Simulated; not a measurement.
Elements on the sites of an ideal fcc lattice, at a guessed lattice constant:

```yaml
crystal:
  lattice:
    - [-4.01246, 4.01246, -4.01246]
    - [4.01246, 4.01246, 4.01246]
    - [4.01246, -4.01246, -4.01246]
  atoms:
    - { symbol: Al, position: [0.75000, 0.75000, 0.50000] }
    - { symbol: Al, position: [0.00000, 0.00000, 0.00000] }
    - { symbol: Al, position: [0.25000, 0.50000, 0.25000] }
    - { symbol: Al, position: [0.00000, 0.75000, 0.25000] }
    - { symbol: Si, position: [0.25000, 0.00000, 0.75000] }
    - { symbol: Si, position: [0.25000, 0.25000, 0.50000] }
    - { symbol: Si, position: [0.50000, 0.75000, 0.75000] }
    - { symbol: Si, position: [0.00000, 0.50000, 0.50000] }
    - { symbol: Ti, position: [0.50000, 0.00000, 0.50000] }
    - { symbol: Ti, position: [0.75000, 0.00000, 0.25000] }
    - { symbol: Ti, position: [0.50000, 0.25000, 0.25000] }
    - { symbol: Ti, position: [0.75000, 0.25000, 0.00000] }
    - { symbol: Zn, position: [0.00000, 0.25000, 0.75000] }
    - { symbol: Zn, position: [0.75000, 0.50000, 0.75000] }
    - { symbol: Zn, position: [0.50000, 0.50000, 0.00000] }
    - { symbol: Zn, position: [0.25000, 0.75000, 0.00000] }
```

Cell and atoms were relaxed without symmetry on coarser meshes and computed once more. These are results of an electronic-structure code, DFT PBE, scalar-relativistic, plane waves, PAW, not measurements.

Plane waves to 420 eV, a k mesh through Γ of 6×7×6 on the computed 16-atom cell and Gaussian smearing (0.10 eV); no spin polarisation.

The relaxation ran on 2×2×2 (shifted) and then 4×4×4 k points with a smearing of 0.1 eV, from sites shaken by 0.02 Å.

What does the relaxation give?

A volume of 15.66 Å³/atom and no gap on the mesh. It lies 0.21 eV/atom below the elements' standard states (static lattices, no corrections for gases). The atoms leave their sites by 0.85 Å (root mean square) and 1.52 Å at most, and the cell stretches by up to 17.8 % at fixed volume, so the lattice hasn't survived.

```yaml
crystal:
  lattice:
    - [-3.75591, 4.00863, -4.79437]
    - [3.45682, 3.51917, 4.60992]
    - [3.69061, -3.81423, -4.53721]
  atoms:
    - { symbol: Al, position: [0.83650, 0.74701, 0.44714] }
    - { symbol: Al, position: [0.02990, 0.10511, 0.94049] }
    - { symbol: Al, position: [0.13819, 0.50554, 0.38146] }
    - { symbol: Al, position: [0.09778, 0.75348, 0.16937] }
    - { symbol: Si, position: [0.28864, 0.99615, 0.76855] }
    - { symbol: Si, position: [0.22828, 0.21002, 0.56495] }
    - { symbol: Si, position: [0.59640, 0.76458, 0.73508] }
    - { symbol: Si, position: [0.75072, 0.30051, 0.39928] }
    - { symbol: Ti, position: [0.52782, 0.93951, 0.48684] }
    - { symbol: Ti, position: [0.84557, 0.96595, 0.19788] }
    - { symbol: Ti, position: [0.39915, 0.29462, 0.30466] }
    - { symbol: Ti, position: [0.72285, 0.26221, 0.00914] }
    - { symbol: Zn, position: [0.98892, 0.34177, 0.73313] }
    - { symbol: Zn, position: [0.69570, 0.48305, 0.77912] }
    - { symbol: Zn, position: [0.45363, 0.50865, 0.05707] }
    - { symbol: Zn, position: [0.40759, 0.84579, 0.02514] }
```

Cost: 2 runs of about 11 core-minutes in all (earlier runs that led there not counted), on Intel Xeon Platinum 8259CL (Skylake/Cascade Lake) (shared hosts).